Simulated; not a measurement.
Method: DFT PBE, scalar-relativistic, plane waves, PAW. Settings: cutoff 420 eV, Γ-centred meshes spaced at most about 0.3 Å⁻¹, and about 0.25 Å⁻¹ or finer for metals (2π included), Gaussian smearing. Spin is collinear.

Each guess is relaxed in cell and atoms at zero pressure, on a coarse mesh first where it starts far from rest and then on a converged one. The steps can't lower the symmetry of the start, but it can rise. Energies are static (0 K, no zero-point motion).

Two unrelaxed guesses for TaCoS3:

A. (collinear spin from parallel moments)

```xyz
5
Lattice="4.7718 0.0000 0.0000 0.0000 4.7718 0.0000 0.0000 0.0000 4.7718" Properties=species:S:1:pos:R:3 pbc="T T T"
Ta    0.0000    0.0000    0.0000
Co    2.3859    2.3859    2.3859
S     2.3859    0.0000    0.0000
S     0.0000    2.3859    0.0000
S     0.0000    0.0000    2.3859
```

B. (collinear spin from parallel moments)

```xyz
5
Lattice="4.5326 0.0000 0.0000 0.0000 4.5326 0.0000 0.0000 0.0000 4.5326" Properties=species:S:1:pos:R:3 pbc="T T T"
Ta    2.2663    2.2663    2.2663
Co    0.0000    0.0000    0.0000
S     2.2663    2.2663    0.0000
S     2.2663    0.0000    2.2663
S     0.0000    2.2663    2.2663
```

Question: Do they relax into the same structure? If not, which is lower?

Answer: Yes. Both fall into one structure. A: Pm-3m at 21.7 Å³/atom → Pm-3m (cubic perovskite type) at 21.8 Å³/atom; B: Pm-3m at 18.6 Å³/atom → Pm-3m (cubic perovskite type) at 21.8 Å³/atom. Conventional cell: a = 4.780 Å. Ta is surrounded by 6 S at 2.39 Å; Co has 12 S at 3.38 Å (long contacts); S is surrounded by 2 Ta at 2.39 Å, 4 Co at 3.38 Å and 8 S at 3.38 Å.

```cif
data_structure
_symmetry_space_group_name_H-M 'P 1'
_symmetry_Int_Tables_number 1
_cell_length_a 4.7799
_cell_length_b 4.7799
_cell_length_c 4.7799
_cell_angle_alpha 90.000
_cell_angle_beta 90.000
_cell_angle_gamma 90.000
_cell_volume 109.21
loop_
_atom_site_label
_atom_site_type_symbol
_atom_site_fract_x
_atom_site_fract_y
_atom_site_fract_z
_atom_site_occupancy
Ta1 Ta 0.00000 0.00000 0.00000 1
Co1 Co 0.50000 0.50000 0.50000 1
S1 S 0.50000 0.00000 0.00000 1
S2 S 0.00000 0.50000 0.00000 1
S3 S 0.00000 0.00000 0.50000 1
```

Ends held by symmetry can be saddle points. Even the lowest of the cells shown lies +0.23 eV/atom against the elements. These runs have no spin–orbit coupling, which can matter for Ta. No Hubbard U is applied to the 3d shell of Co. The magnetic state reached may not be the lowest. Some structure types and database cells were kept out of the candidates from the start, so a known form may be missing.
